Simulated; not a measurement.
An input:

```yaml
crystal:
  lattice:
    - [0.0, 2.5009639306, 2.5009639306]
    - [2.5009639306, 0.0, 2.5009639306]
    - [2.5009639306, 2.5009639306, 0.0]
  atoms:
    - { symbol: Be, position: [0.125, 0.125, 0.125] }
    - { symbol: Be, position: [0.875, 0.875, 0.875] }
hamiltonian:
  xc: revpbe
  pseudopotentials:
    kind: paw
    paw:
      Be: "pseudopotentials/Be.paw"
basis:
  ecutwfc: 420
  fft_grid_basis: typed
kpoints:
  mp_grid: { grid: [12, 12, 12], shift: [0, 0, 0] }
magnetization:
  spin_polarized: false
scf:
  occupations: { method: fermi_dirac, width: 0.1 }
  lower_state_search: "off"
output:
  stress: true
```

Terminal output

```
Engine: dft, aarch64-unknown-linux-gnu
Pseudopotentials: kind: paw
Pseudopotential: Be, paw, valence charge 2, recommended cutoff 420 eV (normal) 
Functional definition: revPBE
  parameter kappa = 1.245
  parameter beta = 0.06672455060314922
  exchange = pbe_x(kappa = kappa, mu = beta*pi^2/3)
  correlation = pbe_c(beta = beta)
Crystal: 2 atoms, lattice volume = 31.286 Å³
Basis set: ecut = 420 eV, 609 PW (Γ)
Bands: 6, of which v1, the nominal top of the filled ones, is band 2 counted from 1 (1 counted from 0)
Symmetry: 48 space group operations
Space group: Fd-3m (ITA 227), of the structure as read, at distance tolerance 3.2e-5 Å
k-points: 72 of 1728
Non-local potential: Be, projectors of the file, l = 0: 2, l = 1: 2, l = 2: 1
PAW form: soft (Blöchl's): semilocal exchange-correlation on the pseudo side does not see the compensation charge
PAW frozen core: Be, regenerated for the run's functional, and the local potential with it (the file was generated under x = pbe(κ = 0.804, μ = 0.2195149727645171), c = pbe(β = 0.06672455060314922))
PAW one-centre angular grid: Be, 110 points (default); XC on 64 Gauss nodes
Initial density: superposition of atomic densities (neutral atoms: chi_scale 0, normalization atom), corrected by the library's trained network
Initial wavefunctions: pseudopotential atomic-orbital guess
Functional: x = revpbe(κ = 1.245, μ = 0.2195149727645171), c = pbe(β = 0.06672455060314922)
SCF iter   1: F=—  HF=-183.696472 eV  |F-HF|=—  |Δ(HF+E_count)|=         —  Δρ=1.77e-3  dr2=5.27e-4  ethr=1.77e-3  ⟨swp⟩=5.3  Hψ=3968  notcnv=0
SCF iter   2: F=—  HF=-183.697687 eV  |F-HF|=—  |Δ(HF+E_count)|=   1.22e-3  Δρ=9.72e-4  dr2=1.67e-4  ethr=1.32e-5  ⟨swp⟩=2.4  Hψ=1150  notcnv=0
SCF iter   3: F=—  HF=-183.698207 eV  |F-HF|=—  |Δ(HF+E_count)|=   5.20e-4  Δρ=1.70e-5  dr2=3.07e-8  ethr=4.17e-6  ⟨swp⟩=2.0  Hψ=573  notcnv=0
SCF iter   4: F=—  HF=-183.698207 eV  |F-HF|=—  |Δ(HF+E_count)|=   1.22e-7  Δρ=5.70e-6  dr2=8.05e-9  ethr=7.67e-10  ⟨swp⟩=2.0  Hψ=602  notcnv=0
iter 5 did not close the SCF: its close was put off for the readings that it lacked (scf_convergence_deferred on its scf_iter line)
SCF iter   5: F=-183.698207 eV  HF=-183.698207 eV  |F-HF|=5.02e-11  |Δ(HF+E_count)|=   2.21e-8  Δρ=3.67e-7  dr2=2.44e-11  ethr=2.01e-10  ⟨swp⟩=2.0  Hψ=572  notcnv=0
SCF iter   6: F=-183.698207 eV  HF=-183.698207 eV  |F-HF|=3.98e-13  |Δ(HF+E_count)|=  5.76e-11  Δρ=3.80e-8  dr2=1.79e-13  ethr=1.00e-12  ⟨swp⟩=1.0  Hψ=1218  notcnv=0
SCF 1 converged in 6 iterations: F = -183.698207 eV  dr2 = 1.79e-13
SCF converged after 6 iterations
Free energy (F): -183.698207 eV
Harris-Foulkes:  -183.698207 eV  (|F-HF|=3.98e-13)
Internal energy: -183.664027 eV  (E = F + TS)
E sigma→0 (E₀):  -183.681117 eV
Entropy (-TS):   -0.034180 eV (-17.090 meV/atom)
Fermi energy:    2.099226 eV
--- Per-component energies (eV) ---
  E_band       = -2.560088
  E_kinetic    = 30.771322
  E_local      = -9.888495  (includes V_loc(G=0)·N_el)
  E_nonlocal   = 11.080509
  E_hartree    = 1.675857
  E_xc         = -34.637684
  E_vxc        = -35.041422  (∫ρ·V_xc dr)
  E_paw        = -120.623221  (= ΣΔE_a)
  E_vpaw       = -2.833716  (= ΣTr[D̂ρ^β])
  E_aug_tail   = -0.000001  (compensation charges beyond the density's cutoff)
  E_ewald      = -62.030468
  E_core_change = -0.011845  (= ΣΔE_core)
  E_smearing   = -0.034180  (= −TS)
  E_closure    = 0.000000  (closes the sum)
  Σ components = -183.698207   (vs F -183.698207, Δ=0.00e0)
--- Stress (GPa, compression-positive) ---
       -1.523633       0.000000       0.000000
        0.000000      -1.523633      -0.000000
        0.000000      -0.000000      -1.523633
  P = ⅓ Tr σ = -1.5236 GPa (-15.236 kbar)
```

The revPBE equation of state behind this (2 atoms in its input) took 0.49 s (wall time) on 2 threads (processor not recorded). The program was a development build.
